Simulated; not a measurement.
Below is a relaxed structure of LiF. The cell was found from a structure generator's guess, not taken from experiment.

Level of theory: DFT PBE, scalar-relativistic, plane waves, PAW. Cutoff 420 eV, Γ-centred mesh, Gaussian smearing, no spin polarisation.

```
Li F
1.0
     5.39429    0.00000    0.00000
     0.00000    5.39429    0.00000
     0.00000    0.00000    5.39429
Li F
8 8
Direct
  0.84438 0.84438 0.84438
  0.65562 0.15562 0.34438
  0.34438 0.65562 0.15562
  0.15562 0.34438 0.65562
  0.34438 0.84438 0.65562
  0.65562 0.34438 0.84438
  0.84438 0.65562 0.34438
  0.15562 0.15562 0.15562
  0.64962 0.64962 0.64962
  0.35038 0.35038 0.35038
  0.14962 0.64962 0.85038
  0.85038 0.14962 0.64962
  0.64962 0.85038 0.14962
  0.85038 0.35038 0.14962
  0.14962 0.85038 0.35038
  0.35038 0.14962 0.85038
```

The zero of energy is the elements' standard structures at the same level (F₂ as a molecule); no fitted shifts are applied.

Question: Find its symmetry and describe it.

Answer: Pa-3 (No. 205). Conventional cell: a = 5.394 Å. Li is surrounded by 1 F at 1.82 Å and 3 F at 1.95 Å; F is surrounded by 1 Li at 1.82 Å and 3 Li at 1.95 Å.

Question: How far does it lie from the elements in energy?

Answer: −2.865 eV/atom. A negative formation energy is needed for stability but isn't enough: competing phases decide.

Question: Is it a metal?

Answer: No, the gap on the 4×4×4 mesh is 7.46 eV.

Question: From what recipe could a structure generator have reached it?

Answer: One such recipe: 4-connected net, two elements alternating (Pa-3, No. 205). Other recipes can lead to the same cell.

The last run used a 4×4×4 mesh for its 16-atom cell and Gaussian smearing of 0.02 eV. Kohn–Sham gaps at this level usually fall short of measured ones. A later test with randomly moved atoms came back to the same energy, though modes that don't fit the test's cell weren't probed.

Wall-clock times with 16 atoms in the input, where recorded: PBE single point, 3 s; PBE cell relaxation (2 runs), 19 to 34 s each. They ran on one thread of Intel Xeon Platinum 8488C (Sapphire Rapids). Launch command: `dft run input.yaml --threads 1 --pin off --max-ram 2560MiB --backend cpu --events-out ev --progress --plain --runs-dir out`. This isn't a like-for-like benchmark. The hosts were shared, so the times are rough. The program was a development build.
